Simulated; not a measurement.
An input (plane waves, PAW) for ThTe (CsCl-type structure) that has something wrong with it:

```yaml
crystal:
  lattice:
    - [3.8526815493, 0.0, 0.0]
    - [0.0, 3.8526815493, 0.0]
    - [0.0, 0.0, 3.8526815493]
  atoms:
    - { symbol: Th, position: [0.0, 0.0, 0.0] }
    - { symbol: Te, position: [0.5, 0.5, 0.5] }
basis:
  ecutwfc: 420
  ecutrho_ratio: 4
kpoints:
  mp_grid: { grid: [10, 10, 10] }
hamiltonian:
  xc: pbe
  pseudopotentials: { kind: nc }
scf:
  occupations: { method: gaussian, width: 0.05 }
  max_iter: 80
output:
  forces: true
  stress: true
magnetization:
  spin_polarized: true
  spin_orbit: true
```

Launched as:
```sh
dft run input.yaml --threads 4 --pin off --max-ram 8192MiB --backend cpu --events-out ev --progress --plain --runs-dir out
```

Problem. What is wrong with it?

Solution. Spin-orbit coupling on scalar files. Against the sound input: magnetization: {"noncollinear": true, "spin_orbit": true} → {"spin_polarized": true, "spin_orbit": true}; hamiltonian.pseudopotentials: {"kind": "nc"} (the cap on iterations is only a precaution).

What the program printed:

```
Error: 2 input errors — fix all and re-run
  1. inconsistent input (magnetization.spin_orbit, magnetization.noncollinear): true requires noncollinear: true — spin–orbit coupling acts on 2-spinor wavefunctions; set both flags
  2. inconsistent input (magnetization.spin_orbit, hamiltonian.pseudopotentials.kind): true requires a fully-relativistic hamiltonian.pseudopotentials.kind (nc_fr or paw_fr), or kind: all_electron without datasets and paw, which then solves Dirac's equation on LAPW. paw_fr resolves this project's PAW files (source: dft) by j as it reads them
```

The input was refused before any iteration. Run time: 0.03 s on 4 threads of Intel(R) Xeon(R) Platinum 8488C (Sapphire Rapids), on a shared host, peak memory 0.043 GiB. The run before the change (PBE with spin–orbit coupling, 420 eV, 10×10×10 mesh) gave:

```tsv
run	P (GPa)	gap on the mesh (eV)	cell moment (μB)	largest force component (eV/Å)
sound	-0.1	metal	0.00 (no moment typed)	0.000
```

The start was a prototype's sites filled with these elements; the Crystallography Open Database holds the compound in this structure.
